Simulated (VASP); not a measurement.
# SiC, core levels, initial state: which settings are enough?

SiC, F-43m (no. 216), 2 atoms in the cell. PBE, core levels, initial state; PAW potentials Si, C (PBE set). VASP 6.6.1.

Wanted: core level below the reference within 0.02 eV.

POSCAR:
```
SiC
1.0
    0.0000000000      2.1790000000      2.1790000000
    2.1790000000      0.0000000000      2.1790000000
    2.1790000000      2.1790000000      0.0000000000
Si C
1 1
Direct
    0.0000000000      0.0000000000      0.0000000000
    0.7500000000      0.7500000000      0.7500000000
```

The series start from ENCUT (eV): 600; k mesh: 10 × 10 × 10; EDIFF (eV): 1e-7; ALGO: Normal; LREAL: no. Each series keeps the choices made before it, and each single choice may use up half of a tolerance.

## ENCUT (eV)

| ENCUT (eV) | Core level below the reference, largest deviation (eV) | SCF iterations | Time (s) |
|---|---|---|---|
| 400 | 0.046 | 13 | 3.3 |
| 500 | 0.029 | 13 | 3.8 |
| 600 | 0.018 | 13 | 7.1 |
| 700 | 0.006 | 13 | 7.1 |
| 800 | 0.001 | 13 | 7.0 |
| 1000 (reference) | 0.000 | 13 | 8.0 |

## k mesh

| k mesh | Core level below the reference, largest deviation (eV) | SCF iterations | Time (s) |
|---|---|---|---|
| 4 × 4 × 4 | 0.083 | 14 | 3.1 |
| 5 × 5 × 5 | 0.029 | 13 | 3.1 |
| 7 × 7 × 7 | 0.004 | 13 | 4.3 |
| 8 × 8 × 8 | 0.001 | 13 | 5.2 |
| 10 × 10 × 10 | 0.000 | 13 | 7.1 |
| 12 × 12 × 12 | 0.000 | 13 | 9.4 |
| 15 × 15 × 15 (reference) | 0.000 | 13 | 14 |

## EDIFF (eV)

| EDIFF (eV) | Core level below the reference, largest deviation (eV) | SCF iterations | Time (s) |
|---|---|---|---|
| 0.0001 | 0.004 | 11 | 3.7 |
| 1e-5 | 0.004 | 11 | 3.6 |
| 1e-6 | 0.001 | 12 | 4.0 |
| 1e-7 | 0.001 | 13 | 4.3 |
| 1e-8 (reference) | 0.000 | 14 | 4.6 |

## ALGO

| ALGO | Core level below the reference, largest deviation (eV) | SCF iterations | Time (s) |
|---|---|---|---|
| Normal | 0.000 | 11 | 3.7 |
| Fast | 0.002 | 12 | 4.0 |
| All | 0.005 | 11 | 4.0 |

## LREAL

| LREAL | Core level below the reference, largest deviation (eV) | SCF iterations | Time (s) |
|---|---|---|---|
| no | 0.000 | 11 | 3.7 |
| Auto | 0.000 | 11 | 4.8 |

## Question

The rows run from the loosest to the tightest (no order: ALGO, LREAL). For each series: choose the loosest value from which every tighter one stays within half of the tolerance; where there is no order, keep the first row unless others stay within half of the tolerance and take at least 30 % less time, and then take the fastest.

## Answer

- ENCUT (eV): 700
- k mesh: 7 × 7 × 7
- EDIFF (eV): 0.0001
- ALGO: Normal
- LREAL: no

## All choices together

| Input | Core level below the reference, largest deviation (eV) | Time (s) |
|---|---|---|
| defaults, on a 8 × 8 × 8 mesh (naive) | 0.047 | 1.3 |
| chosen settings | 0.007 | 3.7 |
| reference settings throughout | 0.000 | 18 |

The tolerance is met.

Values of the reference run: Core level below the reference: 89.22, 263.6 eV below the valence top.

## The input

INCAR:
```
GGA = PE
PREC = Accurate
ENCUT = 700
EDIFF = 1E-4
LREAL = F
LASPH = T
ALGO = Normal
NELM = 120
LWAVE = F
LCHARG = F
ISMEAR = 0
SIGMA = 0.02
ICORELEVEL = 1
KPAR = 2
```

KPOINTS:
```
Automatic mesh
0
Gamma
  7 7 7
  0 0 0
```

Commands:
```
cat potpaw_PBE.64/Si/POTCAR potpaw_PBE.64/C/POTCAR > POTCAR
mpirun -np 2 vasp_std > vasp.out
```

Limits: Levels are depths of Si 2p, C 1s below the valence top.

The chosen input took VASP 6.6.1 3.7 s on 2 cores (Intel Xeon Platinum 8259CL @ 2.50GHz (Skylake/Cascade Lake)), a shared host.

## An input that fails: no core levels asked for

It ends without the result that was asked for.

Changes against the starting input:
```
- ICORELEVEL = 1
+ ICORELEVEL = 0
```
